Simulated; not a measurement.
Input

```yaml
crystal:
  lattice:
    - [2.870107423, 0.0, 0.0]
    - [-1.4350537115, 2.4855859399, 0.0]
    - [0.0, 0.0, 5.2418368265]
  atoms:
    - { symbol: Nb, position: [0.3333333333, 0.6666666667, 0.25] }
    - { symbol: Nb, position: [0.6666666667, 0.3333333333, 0.75] }
hamiltonian:
  xc: pbe
  pseudopotentials:
    kind: paw
    paw:
      Nb: "pseudopotentials/Nb.paw"
basis:
  ecutwfc: 420
  fft_grid_basis: typed
kpoints:
  mp_grid: { grid: [21, 21, 10], shift: [0, 0, 0] }
magnetization:
  spin_polarized: false
scf:
  occupations: { method: fermi_dirac, width: 0.1 }
```

Terminal output

```
Engine: dft, x86_64-unknown-linux-gnu
Pseudopotentials: kind: paw
Pseudopotential: Nb, paw, valence charge 13, recommended cutoff 420 eV (normal) 
Functional definition: PBE
  parameter kappa = 0.804
  parameter beta = 0.06672455060314922
  exchange = pbe_x(kappa = kappa, mu = beta*pi^2/3)
  correlation = pbe_c(beta = beta)
Crystal: 2 atoms, lattice volume = 37.395 Å³
Basis set: ecut = 420 eV, 725 PW (Γ)
Bands: 17, of which v1, the nominal top of the filled ones, is band 13 counted from 1 (12 counted from 0)
Symmetry: 24 space group operations
Space group: P63/mmc (ITA 194), of the structure as read, at distance tolerance 3.3e-5 Å
k-points: 288 of 4410
Non-local potential: Nb, projectors of the file, l = 0: 3, l = 1: 2, l = 2: 2, l = 3: 1
PAW form: soft (Blöchl's): semilocal exchange-correlation on the pseudo side does not see the compensation charge
PAW one-centre angular grid: Nb, 590 points (default); XC on 64 Gauss nodes
Initial density: superposition of atomic densities (neutral atoms: chi_scale 0, normalization atom), corrected by the library's trained network
Initial wavefunctions: pseudopotential atomic-orbital guess
Functional: x = pbe(κ = 0.804, μ = 0.2195149727645171), c = pbe(β = 0.06672455060314922)
SCF iter   1: F=—  HF=-9104.025570 eV  |F-HF|=—  |Δ(HF+E_count)|=         —  Δρ=3.49e-3  dr2=4.57e-3  ethr=1.77e-3  ⟨swp⟩=5.1  Hψ=21741  notcnv=0
SCF iter   2: F=—  HF=-9104.024962 eV  |F-HF|=—  |Δ(HF+E_count)|=   6.08e-4  Δρ=2.23e-3  dr2=1.98e-3  ethr=1.76e-5  ⟨swp⟩=1.5  Hψ=7769  notcnv=0
SCF iter   3: F=—  HF=-9104.024530 eV  |F-HF|=—  |Δ(HF+E_count)|=   4.33e-4  Δρ=3.62e-4  dr2=2.96e-5  ethr=7.60e-6  ⟨swp⟩=2.0  Hψ=6404  notcnv=0
SCF iter   4: F=—  HF=-9104.024528 eV  |F-HF|=—  |Δ(HF+E_count)|=   1.22e-6  Δρ=8.75e-5  dr2=2.58e-6  ethr=1.14e-7  ⟨swp⟩=2.0  Hψ=8195  notcnv=0
SCF iter   5: F=—  HF=-9104.024528 eV  |F-HF|=—  |Δ(HF+E_count)|=   2.92e-7  Δρ=3.19e-5  dr2=2.51e-7  ethr=9.91e-9  ⟨swp⟩=1.4  Hψ=5559  notcnv=0
SCF iter   6: F=-9104.024528 eV  HF=-9104.024528 eV  |F-HF|=2.94e-9  |Δ(HF+E_count)|=   5.34e-8  Δρ=4.65e-6  dr2=5.72e-9  ethr=3.85e-10  ⟨swp⟩=2.0  Hψ=9834  notcnv=0
SCF 1 converged in 6 iterations: F = -9104.024528 eV  dr2 = 5.72e-9
SCF converged after 6 iterations
Free energy (F): -9104.024528 eV
Harris-Foulkes:  -9104.024528 eV  (|F-HF|=2.94e-9)
Internal energy: -9103.931518 eV  (E = F + TS)
E sigma→0 (E₀):  -9103.978023 eV
Entropy (-TS):   -0.093010 eV (-46.505 meV/atom)
Fermi energy:    17.381475 eV
--- Per-component energies (eV) ---
  E_band       = -153.889995
  E_kinetic    = 789.001871
  E_local      = -1442.693476  (includes V_loc(G=0)·N_el)
  E_nonlocal   = 239.966479
  E_hartree    = 450.315522
  E_xc         = -350.752082
  E_vxc        = -425.447479  (∫ρ·V_xc dr)
  E_paw        = -6146.824480  (= ΣΔE_a)
  E_vpaw       = -215.346250  (= ΣTr[D̂ρ^β])
  E_aug_tail   = 0.000013  (compensation charges beyond the density's cutoff)
  E_ewald      = -2642.945365
  E_smearing   = -0.093010  (= −TS)
  E_closure    = 0.000000  (closes the sum)
  Σ components = -9104.024528   (vs F -9104.024528, Δ=0.00e0)
```

The run behind this (2 atoms in its input) took 11 s of wall time on one thread (processor not recorded). The program was a development build.
